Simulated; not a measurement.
This is a relaxation of cell and atoms with a PAW code on PbHfO3 in the cubic perovskite structure; the level of theory is PBE. The start is a rough guess from atomic radii.

The input:
```yaml
crystal:
  lattice:
    - [4.60287892, 0.0, 0.0]
    - [0.0, 4.60287892, 0.0]
    - [0.0, 0.0, 4.60287892]
  atoms:
    - { symbol: Pb, position: [0.0, 0.0, 0.0] }
    - { symbol: Hf, position: [0.5, 0.5, 0.5] }
    - { symbol: O, position: [0.5, 0.5, 0.0] }
    - { symbol: O, position: [0.5, 0.0, 0.5] }
    - { symbol: O, position: [0.0, 0.5, 0.5] }
kpoints:
  mp_grid: { grid: [6, 6, 6] }
hamiltonian:
  xc: pbe
scf:
  occupations: { method: fermi_dirac, width: 0.02 }
relax:
  f_tol: 0.005
  cell: {}
```

Command: `dft run input.yaml --threads 4 --pin off --max-ram 7372MiB --backend cpu --events-out ev --progress --plain --runs-dir out`. It took 5 s on 4 threads of Intel(R) Xeon(R) 6975P-C (Granite Rapids) (shared host), load about 0.3 per core; peak host memory 0.53 GiB.

The output, standing remarks left out:
```
Functional definition: PBE
Crystal: 5 atoms, lattice volume = 97.519 Å³
Basis set: ecut = 420 eV, 1935 PW (Γ)
Bands: 35, of which v1, the nominal top of the filled ones, is band 29 counted from 1 (28 counted from 0)
Symmetry: 48 space group operations
Space group: Pm-3m (ITA 221)
k-points: 20 of 216
SCF iter   1: HF=-29332.448531 eV  Δρ=4.39e-3  dr2=3.85e-2
SCF iter   2: HF=-29332.444162 eV  Δρ=2.82e-3  dr2=1.04e-2
SCF iter   3: HF=-29332.442416 eV  Δρ=1.11e-3  dr2=4.07e-3
SCF iter   4: HF=-29332.441350 eV  Δρ=2.40e-4  dr2=4.48e-5
SCF iter   5: HF=-29332.441338 eV  Δρ=1.94e-4  dr2=3.62e-5
SCF iter   6: HF=-29332.440906 eV  Δρ=6.00e-5  dr2=4.12e-6
SCF iter   7: HF=-29332.440908 eV  Δρ=2.52e-5  dr2=6.20e-7
SCF iter   8: HF=-29332.440909 eV  Δρ=4.62e-6  dr2=2.25e-8
SCF 1 converged in 8 iterations: F = -29332.440909 eV  dr2 = 2.25e-8
relax step 1: F+E_penalty+E_count = -29332.44090878 eV  P = -25.027 GPa  Ω = 97.519 Å³
SCF 2 converged in 8 iterations: F = -29334.316711 eV  dr2 = 2.68e-8
relax step 2: F+E_penalty+E_count = -29334.31671130 eV  P = -17.026 GPa  Ω = 83.941 Å³
SCF 3 converged in 8 iterations: F = -29335.038960 eV  dr2 = 1.58e-8
relax step 3: F+E_penalty+E_count = -29335.03896000 eV  P = +1.925 GPa  Ω = 71.685 Å³
SCF 4 converged in 6 iterations: F = -29335.040597 eV  dr2 = 4.14e-8
relax step 4: F+E_penalty+E_count = -29335.04059671 eV  P = -0.353 GPa  Ω = 72.691 Å³
SCF 5 converged in 6 iterations: F = -29335.041274 eV  dr2 = 7.83e-10
relax step 5: F+E_penalty+E_count = -29335.04127410 eV  P = -0.007 GPa  Ω = 72.533 Å³
SCF 6 converged in 8 iterations: F = -29335.021803 eV  dr2 = 3.78e-12
relax step 6: F+E_penalty+E_count = -29335.02180263 eV  P = -0.517 GPa  Ω = 72.533 Å³  (SCF on a basis re-selected at this cell)
SCF 7 converged in 6 iterations: F = -29335.022960 eV  dr2 = 2.37e-9
relax step 7: F+E_penalty+E_count = -29335.02296011 eV  P = +0.019 GPa  Ω = 72.299 Å³
SCF 8 converged in 6 iterations: F = -29335.021734 eV  dr2 = 1.75e-11
relax step 8: F+E_penalty+E_count = -29335.02173437 eV  P = +0.003 GPa  Ω = 72.299 Å³  (SCF on a basis re-selected at this cell)
Free energy (F): -29335.021734 eV
Fermi energy:    12.324001 eV
--- Stress (GPa, compression-positive) ---
        0.002900       0.000000       0.000000
        0.000000       0.002900       0.000000
        0.000000       0.000000       0.002900
  P = ⅓ Tr σ = 0.0029 GPa (0.029 kbar)
--- Relaxed structure (6 steps of the walk, 6 accepted, 2 SCFs on fresh bases) ---
  F+E_penalty+E_count = -29335.02173437 eV
  cell:  # Å, volume = 72.2988 Å³
    - [4.165915, 0.000000, 0.000000]
    - [0.000000, 4.165915, 0.000000]
    - [0.000000, 0.000000, 4.165915]
  atoms:
    - { symbol: Pb, position: [0.000000, 0.000000, 0.000000] }
    - { symbol: Hf, position: [0.500000, 0.500000, 0.500000] }
    - { symbol: O, position: [0.500000, 0.500000, 0.000000] }
    - { symbol: O, position: [0.500000, 0.000000, 0.500000] }
    - { symbol: O, position: [0.000000, 0.500000, 0.500000] }
```

The walk took 6 steps and changed the volume by -25.9 %. The last SCF, on a fresh basis, lies 516 meV an atom below the first. Final cell: the symmetry is Pm-3m (No. 221, cubic); conventional cell a = 4.166 Å, 14.46 Å³ an atom. Pb is surrounded by 12 O at 2.95 Å; Hf is surrounded by 6 O at 2.08 Å; O is surrounded by 2 Hf at 2.08 Å and 4 Pb at 2.95 Å.

No spin polarisation and no zero-point or thermal motion; the cell was built from a prototype and may be hypothetical.
